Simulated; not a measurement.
Runs of the program on TiAs. The structure is cubic, space group F-43m (No. 216). Conventional cell: a = 5.763 Å, b = 5.763 Å, c = 5.763 Å, α = 90.00°, β = 90.00°, γ = 90.00°. Ti (site symmetry -43m) has 4 As at 2.50 Å as nearest neighbours. Around As (site symmetry -43m) lie 4 Ti at 2.50 Å. The cell was built by a generator and needn't be a form met in nature.

| task | level | cell | cutoff (eV) | gap on the mesh (eV) | pressure (GPa) | relaxed volume (Å³/atom) |
| --- | --- | --- | --- | --- | --- | --- |
| relaxation of cell and atoms | B3LYP | relaxed | 420 | none | 0.0 | (a) |
| single point | r2SCANh | as given | 500 | none | -1.5 | - |
| single point | PBE0 | as given | 420 | none | -1.8 | - |
| relaxation of cell and atoms | HSEsol | relaxed | 420 | none | 0.0 | (b) |
| single point | B3LYP | as given | 420 | none | 1.1 | - |

Alike in all rows: potentials or basis built-in PAW; no spin polarisation; k mesh 4 × 4 × 4; smearing fermi-dirac 0.05 eV; the mesh is coarse, so values aren't converged.

Question: Fill in the values left out.

Answer: (a) 24.26; (b) 22.86.

Caveats: all runs use coarse meshes; the PAW data sets come from PBE, with cores solved anew for the run's functional, which leaves a small shift of forces and pressure; the thresholds are loose for stress (some runs); the plane-wave basis is chosen anew once the cell has moved, so the energies of steps on either side of that aren't comparable (some runs).

A k mesh can miss the band edges, and the runs leave out spin-orbit coupling on As.

A gap of «none» marks a metal or a gap under the smearing width.

Cost: 5 timed runs behind this (inputs of 2 atoms) needed 7.5 to 37 s of wall time each (median 14 s), on 2 threads of AMD EPYC 7R13 (Zen 3) or Arm Neoverse V1, plus one NVIDIA H100 GPU for 3 of the runs. For example: PBE0 single point, 7.5 s on one NVIDIA H100 GPU, with 2 threads; HSEsol cell relaxation, 37 s on 2 threads. Each time covers all that its run computed. The hosts were shared, and the program was a development build.
